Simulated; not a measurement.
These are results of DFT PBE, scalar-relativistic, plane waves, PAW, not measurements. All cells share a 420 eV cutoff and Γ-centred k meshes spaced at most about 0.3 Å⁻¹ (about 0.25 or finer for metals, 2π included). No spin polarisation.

All energies are static (0 K, no zero-point motion).

Question: Order these relaxed structures of ScGa3As2 by energy, lowest first, with the energy over the lowest of them.
A.

```cif
data_structure
_symmetry_space_group_name_H-M 'P6/mmm'
_symmetry_Int_Tables_number 191
_cell_length_a 5.0078
_cell_length_b 5.0078
_cell_length_c 5.6094
_cell_angle_alpha 90.000
_cell_angle_beta 90.000
_cell_angle_gamma 120.000
_cell_volume 121.83
loop_
_atom_site_label
_atom_site_type_symbol
_atom_site_symmetry_multiplicity
_atom_site_Wyckoff_symbol
_atom_site_fract_x
_atom_site_fract_y
_atom_site_fract_z
_atom_site_occupancy
Sc1 Sc 1 b 0.00000 0.00000 0.50000 1
Ga1 Ga 2 d 0.33333 0.66667 0.50000 1
Ga2 Ga 1 a 0.00000 0.00000 0.00000 1
As1 As 2 c 0.33333 0.66667 0.00000 1
```

B.

```cif
data_structure
_symmetry_space_group_name_H-M 'P-3m1'
_symmetry_Int_Tables_number 164
_cell_length_a 3.9154
_cell_length_b 3.9154
_cell_length_c 9.5303
_cell_angle_alpha 90.000
_cell_angle_beta 90.000
_cell_angle_gamma 120.000
_cell_volume 126.53
loop_
_atom_site_label
_atom_site_type_symbol
_atom_site_symmetry_multiplicity
_atom_site_Wyckoff_symbol
_atom_site_fract_x
_atom_site_fract_y
_atom_site_fract_z
_atom_site_occupancy
Sc1 Sc 1 a 0.00000 0.00000 0.00000 1
Ga1 Ga 2 d 0.33333 0.66667 0.68706 1
Ga2 Ga 1 b 0.00000 0.00000 0.50000 1
As1 As 2 d 0.33333 0.66667 0.17008 1
```

C.

```cif
data_structure
_symmetry_space_group_name_H-M 'P-4m2'
_symmetry_Int_Tables_number 115
_cell_length_a 4.0800
_cell_length_b 4.0800
_cell_length_c 6.8660
_cell_angle_alpha 90.000
_cell_angle_beta 90.000
_cell_angle_gamma 90.000
_cell_volume 114.29
loop_
_atom_site_label
_atom_site_type_symbol
_atom_site_symmetry_multiplicity
_atom_site_Wyckoff_symbol
_atom_site_fract_x
_atom_site_fract_y
_atom_site_fract_z
_atom_site_occupancy
Sc1 Sc 1 a 0.00000 0.00000 0.00000 1
Ga1 Ga 2 g 0.00000 0.50000 0.31912 1
Ga2 Ga 1 b 0.50000 0.50000 0.00000 1
As1 As 2 g 0.00000 0.50000 0.69287 1
```

D.

```cif
data_structure
_symmetry_space_group_name_H-M 'P4mm'
_symmetry_Int_Tables_number 99
_cell_length_a 4.6886
_cell_length_b 4.6886
_cell_length_c 6.0687
_cell_angle_alpha 90.000
_cell_angle_beta 90.000
_cell_angle_gamma 90.000
_cell_volume 133.41
loop_
_atom_site_label
_atom_site_type_symbol
_atom_site_symmetry_multiplicity
_atom_site_Wyckoff_symbol
_atom_site_fract_x
_atom_site_fract_y
_atom_site_fract_z
_atom_site_occupancy
Sc1 Sc 1 a 0.00000 0.00000 0.00251 1
Ga1 Ga 2 c 0.50000 0.00000 0.31800 1
Ga2 Ga 1 b 0.50000 0.50000 0.55465 1
As1 As 2 c 0.50000 0.00000 0.77503 1
```

Answer: B (0 meV/atom), C (36 meV/atom), D (246 meV/atom), A (457 meV/atom). Forms: B P-3m1; C P-4m2; D P4mm; A P6/mmm. Counting As atoms around Ga and Sc (those within 1.25 times the shortest such distance or 1.15 times the sum of covalent radii, 1.27 where that leaves under three; a plus sign parts nearer from farther groups; the shortest distance is added where it exceeds 1.18 times the sum of covalent radii; a slash parts the counts of unlike sites): B has Sc 6, Ga 3/6 from 3.9 Å; C has Sc 4, Ga 4 from 2.9 Å/1+4; D has Sc 4, Ga 1+1/4; A has Sc 12 from 4.0 Å, Ga 2/6 from 2.9 Å. All come from invented guesses.

Cells relaxed within their symmetry can be saddle points. Some types were kept out of the candidates beforehand, so the set may lack a known form.
